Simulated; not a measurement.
Two free-standing sheets computed with a PAW code: ZnO (honeycomb monolayer, relaxed with r2SCAN, a = 3.241 Å); ZrO2 (1T monolayer, relaxed with r2SCAN, a = 3.266 Å). Levels count from the vacuum; they are Kohn-Sham or hybrid levels of free sheets, without interface dipoles, strain from stacking or quasiparticle shifts. All cells are spin-unpolarised, without nuclear motion, and some may be hypothetical.

| level | ZnO valence top (eV) | ZnO conduction bottom (eV) | ZrO2 valence top (eV) | ZrO2 conduction bottom (eV) |
| --- | --- | --- | --- | --- |
| PBE | -5.06 | -3.40 | -7.79 | -3.32 |
| r2SCAN | -5.20 | -3.15 | -8.17 | -3.19 |
| HSE06 | -6.00 | -2.69 | -8.92 | -2.79 |
| PBE0 | -6.40 | -2.36 | -9.32 | -2.42 |

Work out the band offsets of the pair with HSE06.
Valence offset: -6.00 − (-8.92) = 2.92 eV, with ZnO on top. Conduction offset: |-2.69 − (-2.79)| = 0.10 eV, with ZrO2 lower.

Which type of alignment is that, and where do carriers collect?
Type II: holes collect in ZnO and electrons in ZrO2, across an interlayer gap of -2.79 − (-6.00) = 3.21 eV. The levels disagree: PBE type I, r2SCAN type II, HSE06 type II, PBE0 type II.

What is the lattice mismatch?
(3.266 − 3.241)/3.241 = +0.8 %, small enough for a commensurate stack with little strain.

Do the edges of ZnO straddle the water redox levels at pH 0, −4.44 and −5.67 eV?
The conduction bottom, -2.69 eV, lies 1.75 eV above H⁺/H₂, and the valence top, -6.00 eV, 0.33 eV below O₂/H₂O: yes, before overpotentials and solvation.

Where an edge lies off the special points, it is a point of the mesh or the k point where a search put PBE's edge or least direct gap, reused for the other functionals, whose own edges may lie a little apart; PBE's own value is read along its path and can be a few hundredths of an eV high.

The meshes of the hybrids are coarse, so their gaps aren't converged to the digits shown.

Wall-clock times with 2 atoms in the input, where recorded: PBE band structure, 3.8 s on 2 threads; r2SCAN relaxation, 4.2 s on one NVIDIA H100 GPU, with 2 threads; r2SCAN single point, 6 s on 2 threads; PBE relaxation, 6.8 s on one NVIDIA H100 GPU, with 2 threads; HSE06 single point, 19 s on one NVIDIA H100 GPU, with 2 threads; PBE0 single point, 24 s on one NVIDIA H100 GPU, with 2 threads. They ran on 2 threads of AMD EPYC 7R13 (Zen 3), plus one NVIDIA H100 GPU for 4 of the runs. Each time covers all that its run computed. The hosts were shared, and the program was a development build.
